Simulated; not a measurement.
An input:

```yaml
crystal:
  lattice:
    - [14.0, 0.0, 0.0]
    - [0.0, 14.4, 0.0]
    - [0.0, 0.0, 14.8]
  atoms:
    - { symbol: Zr, position: [0.5, 0.5, 0.5], spin: 4.0 }
  symmetry: { detect: false, time_reversal: true }
hamiltonian:
  xc: pbesol
  pseudopotentials:
    kind: paw
    paw:
      Zr: "pseudopotentials/Zr.paw"
basis:
  ecutwfc: 420
  fft_grid_basis: typed
kpoints:
  mp_grid: { grid: [1, 1, 1], shift: [0, 0, 0] }
magnetization:
  spin_polarized: true
scf:
  occupations: { method: fermi_dirac, width: 0.01 }
output:
  write_density: true
  write_potential: true
  elf: true
  volumetric_format: npy
```

Output

```
Warning: the record states the generating functional pbe (its physics header spells it `PBE`), which answers neither for hamiltonian.xc's functional nor for the pbesol family's — results may be inconsistent (PPs are generated against a specific XC)
Warning: where an SCF of this run starts from atoms to list the orders of its open shells, Zr (site 0, from 0) starts with 2.00 μB on its 4d shell, in the place of the 4.00 μB that the deck gives it: its open shells can hold no more by Hund's first rule. To start from spheres of the given moment, type scf.initial_density.shell_occupations: []
Engine: dft, aarch64-unknown-linux-gnu
Pseudopotentials: kind: paw
Pseudopotential: Zr, paw, valence charge 12, recommended cutoff 420 eV (normal) 
Functional definition: PBEsol
  exchange = pbesol_x
  correlation = pbesol_c
Crystal: 1 atoms, lattice volume = 2983.680 Å³
Basis set: ecut = 420 eV, 58327 PW (Γ)
Bands: 12, of which v1, the nominal top of the filled ones, is band 6 counted from 1 (5 counted from 0)
Symmetry: 1 space group operations
k-points: 1
Non-local potential: Zr, projectors of the file, l = 0: 3, l = 1: 2, l = 2: 2, l = 3: 2
PAW form: soft (Blöchl's): semilocal exchange-correlation on the pseudo side does not see the compensation charge
PAW frozen core: Zr, regenerated for the run's functional, and the local potential with it (the file was generated under x = pbe(κ = 0.804, μ = 0.2195149727645171), c = pbe(β = 0.06672455060314922))
PAW one-centre angular grid: Zr, 590 points (default); XC on 64 Gauss nodes
Initial density: superposition of atomic densities (neutral atoms: chi_scale 0, normalization atom)
Starting moments: Σ|m| = 4 μB on 1 of 1 site
Initial wavefunctions: pseudopotential atomic-orbital guess
Functional: x = pbesol(κ = 0.804, μ = 0.12345679012345678), c = pbesol(β = 0.046)
iter 1 solved again at ethr=1.02e-4 eV; its pass at ethr=3.10e-3 eV (dr2=1.22e-2 eV) is discarded
SCF iter   1: F=—  HF=-4121.404913 eV  |F-HF|=—  |Δ(HF+E_count)|=         —  Δρ=4.76e-4 (↑4.76e-4 ↓2.47e-4)  dr2=1.26e-2  dr2_m=2.94e-3  M=2.123 μB ∫|m|=2.127 μB  β_m=0.30  ethr=1.02e-4  ⟨swp⟩=2.5  Hψ=202  notcnv=0
Mixer restart at iter 1: flushing history
spin=Collinear: Resta preconditioning applied to the charge; magnetization (m = ρ↑ − ρ↓) channel mixes plain (no charge-response kernel on spin).
SCF iter   2: F=—  HF=-4121.408815 eV  |F-HF|=—  |Δ(HF+E_count)|=   3.90e-3  Δρ=3.30e-4 (↑3.30e-4 ↓1.72e-4)  dr2=4.05e-3  dr2_m=1.55e-3  M=2.132 μB ∫|m|=2.136 μB  β_m=0.51  ethr=1.02e-4  ⟨swp⟩=2.5  Hψ=40  notcnv=0
SCF iter   3: F=—  HF=-4121.481412 eV  |F-HF|=—  |Δ(HF+E_count)|=         —  Δρ=3.81e-3 (↑3.81e-3 ↓1.36e-4)  dr2=1.55e-1  dr2_m=9.98e-2  M=2.230 μB ∫|m|=2.236 μB  β_m=0.51  ethr=3.38e-5  ⟨swp⟩=2.5  Hψ=44  notcnv=0
Mixer restart at iter 3: flushing history
SCF iter   4: F=—  HF=-4121.552413 eV  |F-HF|=—  |Δ(HF+E_count)|=         —  Δρ=3.12e-3 (↑3.12e-3 ↓2.38e-4)  dr2=1.12e-1  dr2_m=6.95e-2  M=2.377 μB ∫|m|=2.382 μB  β_m=0.51  ethr=3.38e-5  ⟨swp⟩=3.0  Hψ=58  notcnv=0
...
SCF 4 converged in 6 iterations: F = -4121.843391 eV  dr2 = 7.26e-9
at 5 of the mixer's solves, all of them in the SCFs whose states led to this one, it left a direction of its history that read negative out of its fit and stepped the other way along it
WARN: The output density's exchange-correlation potential varies sharply where the density is thin. Do not read a vacuum level from v_tot or v_xc, or from such a field of the output density. On a cell that repeats whose density bears no net charge and no dipole along the vacuum's axis use v_es (v_loc + v_h of the components); under efield.dipole_correction with no amplitude use v_es + v_field, which holds any external_charges[].barrier, or the levels of the report's work_function block, which leave it out; under a non-zero efield.amplitude the vacuum is tilted and has no level; on a cell that repeats and bears such a dipole with no correction it is tilted too, and efield.dipole_correction with no amplitude gives each side of its ramp a level where efield: is served; in a cell that repeats whose density bears a net charge (total_charge, or a fill off its count) it is curved and has none; of a slab under crystal.periodic whose density bears no net charge use v_es, which has a level on each side, short of where the two are joined; of another it falls or rises all the way out and has none; of a slab beside external_charges read slab_vacuum_level instead, which it has where they leave it neutral. The grid or the basis barely resolves most such structure, and the values can differ between equally converged runs; as a rule a tighter scf.convergence.dr2_threshold does not remove it. Where the density itself ripples (under the LDA too) a higher basis.ecutwfc lessens it. The files hold the spikes' plane waves up to the density's cutoff. Files: v_tot_of_output_density and the like, and their columns of v_z.tsv (output.write_potential); v_xc_of_output_density and the like, and their columns of v_comp_z.tsv (output.write_potential_components). Measured: with its Gaussian average of σ = 0.25 Å subtracted twice, the exchange-correlation potential is over 0.1 eV at 8242 of the grid points where the equally averaged density (valence and model cores) is under 1e-3 e/Å³, and 2.53 eV at the most among them, at an averaged density of 1.2e-4 e/Å³. The input density's (outcome.potential() and, of a run that writes arrays, v_tot and v_xc) is over 0.1 eV, so measured, at 8365 points of its own thin density, 2.53 eV at the most. See output.write_potential in the manual, Limitations
SCF converged after 6 iterations
Stability not told: the lowest value that the SCF's own minimisation read on its close, 8.1e-2 (residual 5.2e-4), is positive but too near zero to vouch for directions that it does not look along: no lower mode is shown, and none is ruled out
Magnetization: 4.0000 μB (8.0000 up, 4.0000 down)
Absolute magnetization: 4.0025 μB (∫|ρ↑−ρ↓|, with the PAW one-centre terms)
Spin contamination: 0.0010 ħ² per cell (⟨S²⟩ above its minimum at these occupations)
Per-site moments (μB) at R_I (Å): [(3.9995660456592943, 5.775)]
Free energy (F): -4121.843493 eV
Harris-Foulkes:  -4121.843493 eV  (|F-HF|=1.84e-8)
Internal energy: -4121.843493 eV  (E = F + TS)
E sigma→0 (E₀):  -4121.843493 eV
Fermi energy:    -2.565458 eV
--- Per-component energies (eV) ---
  E_band       = -294.830977
  E_kinetic    = 332.559788
  E_local      = -2113.373865  (includes V_loc(G=0)·N_el)
  E_nonlocal   = 87.573157
  E_hartree    = 833.272518
  E_xc         = -155.842231
  E_vxc        = -184.270143  (∫ρ·V_xc dr)
  E_paw        = -2902.025932  (= ΣΔE_a)
  E_vpaw       = -83.872034  (= ΣTr[D̂ρ^β])
  E_aug_tail   = 0.000026  (compensation charges beyond the density's cutoff)
  E_ewald      = -204.172675
  E_core_change = 0.165720  (= ΣΔE_core)
  E_smearing   = -0.000000  (= −TS)
  E_closure    = -0.000000  (closes the sum)
  Σ components = -4121.843493   (vs F -4121.843493, Δ=0.00e0)
--- Band table (eV) ---
  k-point 0 ↑: bands = ["-52.3081", "-30.5143", "-30.5142", "-30.5142", "-4.1000", "-2.8326", "-2.8326", "-2.8325", "-2.3024", "-2.3024", "-1.1911", "-1.1896"]
  k-point 0 ↓: bands = ["-51.1153", "-29.0891", "-29.0890", "-29.0890", "-1.8174", "-0.8158", "-0.8157", "-0.3795", "-0.3787", "-0.3779", "0.2354", "0.6378"]
```

Launched by

```sh
dft run input.yaml --threads 4 --pin off --max-ram 8192MiB --backend cpu --events-out ev --progress --plain --runs-dir out
```

On 4 threads of Arm Neoverse V1 (shared host) this took about 110 s of wall time and 410 s of CPU time, with 1.6 GiB at the peak.
